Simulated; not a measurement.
## ZrCu with and without relativity

```yaml
crystal:
  lattice:
    - [3.27060, 0.00000, 0.00000]
    - [0.00000, 3.27060, 0.00000]
    - [0.00000, 0.00000, 3.27060]
  atoms:
    - { symbol: Zr, position: [0.50000, 0.50000, 0.50000] }
    - { symbol: Cu, position: [0.00000, 0.00000, 0.00000] }
```

The cell comes from a relaxation on PAW files under the same functional, begun from a database entry that needn't be the ground state.

All-electron LAPW under PBE, with a Γ-centred 13×13×13 k mesh, Fermi–Dirac smearing of 0.05 eV, no spin polarisation. The basis error target is 0.5 meV/atom. The same cell is solved at each level of relativity (Schrödinger's equation, the scalar-relativistic one, Dirac's), and each level may then relax the cell.

The elements are taken as Cu fcc, Zr hcp, each relaxed on PAW files under the same functional and computed by the same method as the compound; zero-point and thermal terms are left out. Formation energies keep the scalar-relativistic cells of compound and elements, so at the other levels neither side is at rest.

```
                   level  P at the cell (GPa)  gap (eV)  ΔE(formation) at the fixed cells (eV/atom)  relaxed V (Å³/atom)
     scalar-relativistic                 0.00      0.00                                      -0.119                17.49
        non-relativistic                    ?      0.00                                      -0.085                17.79
with spin–orbit coupling                -0.01      0.00                                      -0.120                    –
```

Q: Give the missing entry: row "non-relativistic", column "P at the cell (GPa)".

A: 1.95.

Q: Does scalar relativity shrink or swell this crystal?

A: It shrinks it by 1.7 % in volume against the non-relativistic cell.

Q: How do the Löwdin populations move when relativity is switched off?

A: Zr 4d 3.33 → 3.36 electrons an atom. The projections hold only the shells that the free atoms fill, so charge of other character is partly counted to these shells and partly left out.

Run times: 6 timed runs behind this (inputs of 2 atoms) needed 33 s to 6.9 min of wall time each (median 63 s), on one thread of Arm Neoverse V1. Launch command: `dft run input.yaml --threads 1 --pin off --max-ram 2048MiB --backend cpu --events-out ev --progress --plain --runs-dir out`. The hosts were shared with other jobs. The program was a development build.
